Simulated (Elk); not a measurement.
## Doping CdS through the nuclear charge of S

The nuclei carry fractional charges, and the cell as many electrons: an alchemical model of alloying.

The cell is held:

```
cell (Å)
  0.0000 2.5228 2.5228
  2.5228 0.0000 2.5228
  2.5228 2.5228 0.0000
atom  nuclear charge  fractional position
  1  48.00  0.0000 0.0000 0.0000
  2  16.00  0.5000 0.5000 0.5000
```

The cell is a prototype at a set volume, not relaxed; it needn't be the stable phase.

All numbers are PBE results (scalar-relativistic) from Elk 11.2.3 (with local patches), with a Γ-centred 10×10×10 k mesh, Fermi–Dirac smearing of 0.054 eV, R·Kmax = 7.5, lmax = 8, sphere radii Cd 2.26, S 2.26 bohr, no spin polarisation. Methods: all-electron APW+lo with Dirac cores.

Elk's basis wasn't converged run by run; on seven test crystals its gaps without spin–orbit coupling lay within 0.04 eV of a second all-electron code.

Atom 2 changes charge, and the electrons follow. A fractional atom takes the basis of the next heavier element. The Cd 4s level counts as depth below the Fermi level (valence top where gapped). N(EF) comes from the interpolated density of states, gaps from the mesh and a band path.

| charges | gap (eV) | N(EF), interpolated DOS (states/eV/atom) | sphere electrons − Z, atom 2 | interstitial electrons | Cd 4s (eV) |
| --- | --- | --- | --- | --- | --- |
| 15.75 (P–S) | 0.00 | 0.34 | -1.162 | 3.192 | 102.39 |
| 16.00 (S) | 0.08 | 0 | -1.078 | 3.117 | 102.24 |
| 16.10 (S–Cl) | 0.00 | 0.07 | ? | 3.093 | 103.63 |
| 16.25 (S–Cl) | 0.00 | 0.12 | -1.050 | 3.061 | 104.05 |
| 16.50 (S–Cl) | 0.00 | 0.25 | -1.021 | 3.010 | 104.61 |

Give the missing entry: row "16.10 (S–Cl)", column "sphere electrons − Z, atom 2".

-1.066.

One more run of the series gave gap (eV) = 0.00, N(EF), interpolated DOS (states/eV/atom) = 0.14, sphere electrons − Z, atom 2 = -1.112, interstitial electrons = 3.148, Cd 4s (eV) = 102.35. Which charges did it have?

15.90 (P–S). Other candidates weren't computed, and some may come near.

Time and hardware: 6 timed runs behind this (inputs of 2 atoms) took 19 to 21 s of wall time each (median 19 s), on one thread of Arm Neoverse V1. Launch command: `OMP_NUM_THREADS=1 elk`. The hosts were shared, so the times are rough.
